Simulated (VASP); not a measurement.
Input of a VASP 6.6.1 run:

POSCAR

```
Si49H20                                 
1.0
    7.6805938572      7.6805938572      0.0000000000
   -7.6805938572      7.6805938572      0.0000000000
    0.0000000000      0.0000000000     23.4276500000
  Si              H             
    49    20
Selective dynamics
Direct
     0.6850383162351646    0.3150121100616958    0.4099184903561716   T   T   T
     0.8140858875300054    0.6823086022737935    0.4098333697256737   T   T   T
     0.0494579217264830    0.9506344573004785    0.4285072289814042   T   T   T
     0.3177077541478847    0.1859614263239600    0.4098209525643136   T   T   T
     0.9631238789279460    0.5402076259802737    0.4383994230680227   T   T   T
     0.2057066128554372    0.7942369069222830    0.4273967363389163   T   T   T
     0.4597981515485700    0.0369554547060628    0.4383272627246087   T   T   T
     0.5389904754004283    0.4610299093303857    0.4399428077067521   T   T   T
     0.8743012328156221    0.3902774318667031    0.3774048334298380   T   T   T
     0.8831985692961143    0.8717358700016370    0.3755862260771664   T   T   T
     0.1282924227959748    0.1168464009728530    0.3755800348496453   T   T   T
     0.3878936280047410    0.3768071032653761    0.3780231260417315   T   T   T
     0.1131154792493718    0.6304396827122768    0.3770919201385674   T   T   T
     0.3695900032899231    0.8867840455152204    0.3771071702215235   T   T   T
     0.6097492491515528    0.1257640802307825    0.3773673376183156   T   T   T
     0.6232412372371814    0.6121238054794289    0.3780188389990130   T   T   T
     0.9983280449229055    0.2521941363510263    0.3240114715347736   T   T   T
     0.0023386076359852    0.7497614645808282    0.3120357713165117   T   T   T
     0.2502732285722248    0.9976363321600326    0.3120559063435793   T   T   T
     0.4983677779267197    0.2511418994891994    0.3124611621220911   T   T   T
     0.2487757619707661    0.5012546955571765    0.3252060576477946   T   T   T
     0.4987965808827622    0.7512172259760598    0.3251933615368413   T   T   T
     0.7478445398857617    0.0016963711003242    0.3240085433874851   T   T   T
     0.7489156610575569    0.5016242115245958    0.3124694482844159   T   T   T
     0.8727112613270026    0.1273186857372976    0.2645097818301776   T   T   T
     0.8759707409799781    0.6250413272522237    0.2568154793480314   T   T   T
     0.1236799861894865    0.8763339278840362    0.2556473652526796   T   T   T
     0.3749608366264247    0.1240243641019225    0.2568236130069134   T   T   T
     0.1263165082725369    0.3746383250561441    0.2646394500152262   T   T   T
     0.3730430709087373    0.6269630922829715    0.2651557682279992   T   T   T
     0.6253896789523351    0.8737048184015169    0.2646379419020938   T   T   T
     0.6226157365470124    0.3774220198236460    0.2565890506002586   T   T   T
     0.7503273738067093    0.2496808988351516    0.2025667072571160   T   T   T
     0.7482703985707823    0.7518764994740745    0.2025712220572908   T   T   T
     0.9956452185061061    0.0043638866558223    0.2025021758550078   T   T   T
     0.2481264027174253    0.2517251821899247    0.2025737412459277   T   T   T
     0.0029472461078120    0.4973599491335122    0.2028086257184347   T   T   T
     0.2514415875868153    0.7485581413153970    0.2022935791487515   T   T   T
     0.5026418868546390    0.9970600872451719    0.2028099566450843   T   T   T
     0.4954383358492415    0.5045680675757545    0.2026988497114668   T   T   T
     0.8750000000000000    0.3750000000000000    0.1455075519999980   F   F   F
     0.8750000000000000    0.8750000000000000    0.1455075519999980   F   F   F
     0.1250000000000000    0.1250000000000000    0.1455075519999980   F   F   F
     0.3750000000000000    0.3750000000000000    0.1455075519999980   F   F   F
     0.1250000000000000    0.6250000000000000    0.1455075519999980   F   F   F
     0.3750000000000000    0.8750000000000000    0.1455075519999980   F   F   F
     0.6250000000000000    0.1250000000000000    0.1455075519999980   F   F   F
     0.6250000000000000    0.6250000000000000    0.1455075519999980   F   F   F
     0.2550010235874236    0.7446273975958836    0.5223667086915713   T   T   T
     0.9516281893000027    0.2983718106999973    0.1067115139999970   F   F   F
     0.7983718106999973    0.4516281893000027    0.1067115139999970   F   F   F
     0.9516281893000027    0.7983718106999973    0.1067115139999970   F   F   F
     0.7983718106999973    0.9516281893000027    0.1067115139999970   F   F   F
     0.2016281893000027    0.0483718106999973    0.1067115139999970   F   F   F
     0.0483718106999973    0.2016281893000027    0.1067115139999970   F   F   F
     0.4516281893000027    0.2983718106999973    0.1067115139999970   F   F   F
     0.2983718106999973    0.4516281893000027    0.1067115139999970   F   F   F
     0.2016281893000027    0.5483718106999973    0.1067115139999970   F   F   F
     0.0483718106999973    0.7016281893000027    0.1067115139999970   F   F   F
     0.4516281893000027    0.7983718106999973    0.1067115139999970   F   F   F
     0.2983718106999973    0.9516281893000027    0.1067115139999970   F   F   F
     0.7016281893000027    0.0483718106999973    0.1067115139999970   F   F   F
     0.5483718106999973    0.2016281893000027    0.1067115139999970   F   F   F
     0.7016281893000027    0.5483718106999973    0.1067115139999970   F   F   F
     0.5483718106999973    0.7016281893000027    0.1067115139999970   F   F   F
     0.3854560560986923    0.7799851084735716    0.5344095311556480   T   T   T
     0.1726207147695842    0.8119150971005193    0.5628575143623769   T   T   T
     0.2398815561407227    0.6092858544176868    0.5315903231516559   T   T   T
     0.0124524336931182    0.9876206492621189    0.4878064830548777   T   T   T
```

The input INCAR.step1:

```
SYSTEM = Si49H20
PREC     = Accurate       ! precision mode
ENCUT    = 400            ! plane-wave cutoff, eV
EDIFF    = 1E-5           ! SCF threshold, eV
ISMEAR   = 0              ! smearing method
SIGMA    = 0.05           ! smearing width, eV
LREAL    = Auto         
LASPH    = .True.         ! aspherical terms in the spheres
NELM     = 60             ! most SCF steps
ALGO     = Normal         ! electronic algorithm
ISIF     = 2              ! what is computed and relaxed
LWAVE    = .True.         ! write WAVECAR
NBANDS   = 148            ! bands
ISYM     = 0            
TIME     = 0.4          
GGA      = PE             ! functional
LUSENCCL = .False.
```

INCAR.step2

```
SYSTEM = Si49H20
PREC     = Accurate       ! precision mode
ENCUT    = 400            ! plane-wave cutoff, eV
EDIFF    = 1E-6           ! SCF threshold, eV
ISMEAR   = 0              ! smearing method
SIGMA    = 0.05           ! smearing width, eV
LREAL    = Auto         
LASPH    = .True.         ! aspherical terms in the spheres
NELM     = 60             ! most SCF steps
ALGO     = Damped         ! electronic algorithm
ISIF     = 2              ! what is computed and relaxed
LWAVE    = .False.        ! write WAVECAR
LCHARG   = .False.        ! write CHGCAR
GGA      = PE             ! functional
LHFCALC  = .True.         ! exact exchange
HFSCREEN = 0.2            ! screening, 1/A
PRECFOCK = Fast         
IVDW     = 12             ! dispersion correction
VDW_S6   = 1.0          
VDW_S8   = 2.31         
VDW_A1   = 0.383        
VDW_A2   = 5.685        
NBANDS   = 148            ! bands
ISYM     = 0            
TIME     = 0.4          
ISTART   = 1            
LUSENCCL = .False.
```

KPOINTS

```
regular mesh
0
Gamma
  1 1 1
  0 0 0
```

Potentials or basis: VASP PAW PBE potentials, release 64 (Si, H).

Command:

```bash
$ cat potpaw_PBE.64/Si/POTCAR potpaw_PBE.64/H/POTCAR > POTCAR
$ cp INCAR.step1 INCAR
$ mpirun -np 1 vasp_gam > vasp.out
$ cp INCAR.step2 INCAR
$ mpirun -np 1 vasp_gam > vasp.out
```

What does it give for the largest force?

0.579 eV/Å.

Estimate the band gap on the k mesh.

1.04 eV, direct.

Forces in eV/Å, atoms in the order of the input:
```
Si  -0.010  0.000 -0.051
Si   0.050  0.002 -0.027
Si  -0.020  0.000  0.066
Si   0.051 -0.002 -0.027
Si  -0.124 -0.001 -0.136
Si   0.019  0.000  0.017
Si  -0.125  0.002 -0.136
Si   0.100  0.000 -0.122
Si  -0.061 -0.055 -0.049
Si   0.063  0.006 -0.064
Si   0.063 -0.005 -0.065
Si   0.072 -0.027 -0.061
Si  -0.063  0.035 -0.029
Si  -0.064 -0.034 -0.029
Si  -0.061  0.056 -0.048
Si   0.072  0.028 -0.061
Si   0.018  0.008 -0.035
Si   0.013  0.007 -0.010
Si   0.013 -0.007 -0.010
Si   0.015  0.014 -0.038
Si  -0.007 -0.005 -0.042
Si  -0.007  0.005 -0.042
Si   0.017 -0.008 -0.035
Si   0.014 -0.013 -0.038
Si   0.012  0.000 -0.005
Si  -0.012  0.003 -0.013
Si  -0.025  0.000 -0.010
Si  -0.012 -0.002 -0.012
Si  -0.013 -0.004 -0.006
Si   0.011  0.000 -0.019
Si  -0.013  0.004 -0.006
Si  -0.018  0.000 -0.022
Si  -0.015  0.000  0.039
Si   0.034 -0.007  0.034
Si   0.059  0.000  0.043
Si   0.034  0.007  0.034
Si  -0.015  0.002  0.027
Si  -0.018  0.000  0.042
Si  -0.015 -0.002  0.027
Si   0.043  0.000  0.037
Si   0.280  0.029 -0.174
Si  -0.379 -0.014 -0.224
Si  -0.379  0.015 -0.225
Si  -0.355  0.000 -0.192
Si   0.319 -0.004 -0.230
Si   0.319  0.004 -0.230
Si   0.280 -0.028 -0.174
Si  -0.356  0.001 -0.193
Si   0.064  0.003  0.049
H   -0.550 -0.023  0.137
H    0.530  0.024  0.219
H   -0.525  0.030  0.237
H    0.560 -0.028  0.112
H   -0.525 -0.029  0.237
H    0.560  0.029  0.112
H   -0.524  0.028  0.234
H    0.565 -0.031  0.122
H   -0.562  0.007  0.124
H    0.532 -0.017  0.217
H   -0.562 -0.007  0.124
H    0.532  0.017  0.217
H   -0.550  0.024  0.137
H    0.530 -0.023  0.219
H   -0.524 -0.027  0.234
H    0.565  0.032  0.121
H   -0.045 -0.142 -0.008
H    0.140 -0.042 -0.112
H   -0.077  0.162 -0.028
H    0.055  0.001 -0.179
```

Caveat: the PAW data sets were made with another functional, which shifts forces and pressure a little.

Timing: the HSE06+D3(BJ) single point behind this (69 atoms in its input) needed 13 min (wall time) on one NVIDIA H100 GPU, with one MPI rank of AMD EPYC 7R13 (Zen 3). The host and GPU were shared, so the time is rough.
